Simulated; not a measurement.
**GeS$_{2}$: all-electron results**

```
Ge S
1.0
     0.00000    3.11105    3.11105
     3.11105    0.00000    3.11105
     3.11105    3.11105    0.00000
Ge S
1 2
Direct
  0.00000 0.00000 0.00000
  0.25000 0.25000 0.25000
  0.75000 0.75000 0.75000
```

Atom numbers follow the list: Ge1, S2, S3.

Conventional cell: a = 6.222 Å, b = 6.222 Å, c = 6.222 Å, α = 90.00°, β = 90.00°, γ = 90.00°. Around Ge (atom 1) lie 8 S at 2.69 Å. S (atom 2) has 4 Ge at 2.69 Å as nearest neighbours.

The cell was built from the fluorite type and relaxed in the same program, and has space group Fm-3m; it needn't be a known or the stable phase.

Methods: DFT, PBE, all-electron LAPW, scalar-relativistic; DFT, PBE, PAW with the program's default frozen-core files, scalar-relativistic.

For LAPW: a Γ-centred 12×12×12 k mesh, Fermi–Dirac smearing of 0.05 eV, basis error target 1 meV/atom, no spin polarisation. PAW takes a cutoff of 420 eV at this cell. The runs share mesh, smearing and spin set-up. Values come from LAPW unless marked.

```
Pressure at this cell : 0.04 GPa
Volume per atom       : 20.07 Å³
```

(1) Predict this quantity. Bader charges (from the PAW run).

(2) Give the computed value. Band gap.

(3) Give the computed value. Density of states at the Fermi level (0.2 eV bin).

(4) Give the computed value. Löwdin charges (with 0.15 e of the cell spilling out of the atomic basis, so their sizes and signs hang on that basis).

Results:

(1) Ge1 +0.98, S2 -0.49 e.

(2) none: bands cross the Fermi level, a metal.

(3) 2.97 states/eV per cell.

(4) Ge1 0.34, S2 -0.09 e.

Time and hardware: of two timed runs behind this (inputs of 3 atoms), the shorter needed 23 s of wall time and the longer 32 s, on one thread of Arm Neoverse V1. Launch command: `dft run input.yaml --threads 1 --pin off --max-ram 3072MiB --backend cpu --events-out ev --progress --plain --runs-dir out`. The hosts were shared with other jobs. The program was a development build.
